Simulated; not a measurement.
Theory: DFT PBE, scalar-relativistic, plane waves, PAW. The final run on the 16-atom cell used 420 eV, a Γ-centred 12×12×2 mesh, 0.10 eV smearing and no spin polarisation.

The zero of energy is the elements' standard structures at the same level (N₂ as a molecule); no fitted shifts are applied.

Question: Find a candidate hexagonal metal made of Al, N and Ti, with a formation energy near −1.47 eV/atom and about 11 Å³ per atom, in a cell of 16 atoms. Its symmetry should be P6_3/mmc (No. 194).

Answer: Ti4AlN3, space group P6_3/mmc (No. 194). Ti on its first site has 3 N at 2.07 Å, 3 Al at 2.84 Å and 9 Ti at 2.92–2.99 Å; Ti on its second site is surrounded by 6 N at 2.11–2.14 Å and 12 Ti at 2.92–3.06 Å; Al has 6 Ti at 2.84 Å and 6 Al at 2.99 Å; N on a site of symmetry 3m has 6 Ti at 2.07–2.11 Å; 1 more site not described.

```
Ti Al N
1.0
     2.99294    0.00000    0.00000
    -1.49647    2.59196    0.00000
     0.00000    0.00000   23.46609
Ti Al N
8 2 6
Direct
  0.00000 0.00000 0.34581
  0.33333 0.66667 0.44617
  0.00000 0.00000 0.65419
  0.66667 0.33333 0.55383
  0.00000 0.00000 0.84581
  0.66667 0.33333 0.94617
  0.00000 0.00000 0.15419
  0.33333 0.66667 0.05383
  0.66667 0.33333 0.75000
  0.33333 0.66667 0.25000
  0.66667 0.33333 0.39449
  0.33333 0.66667 0.60551
  0.00000 0.00000 0.50000
  0.33333 0.66667 0.89449
  0.66667 0.33333 0.10551
  0.00000 0.00000 0.00000
```

The volume per atom is 11.38 Å³. The density is 4.75 g/cm³ and the energy over the elements is −1.47 eV/atom. The gap on the 12×12×2 mesh of the 16-atom cell is 0 eV (a metal).

It was reached by relaxing an invented guess, and it needn't be the stable form of this composition. The answer needn't be unique; the calculation gave this one.

Symmetry constrained the relaxation, so the result can be a saddle point.

Time and hardware: of two of the runs behind this (PBE cell relaxation; inputs of 16 atoms), the shorter took 1.8 min of wall time and the longer 4.4 min, on one thread of Arm Neoverse V2. Launch command: `dft run input.yaml --threads 1 --pin off --max-ram 2560MiB --backend cpu --events-out ev --progress --plain --runs-dir out`. The hosts were shared with other jobs. The program was a development build.
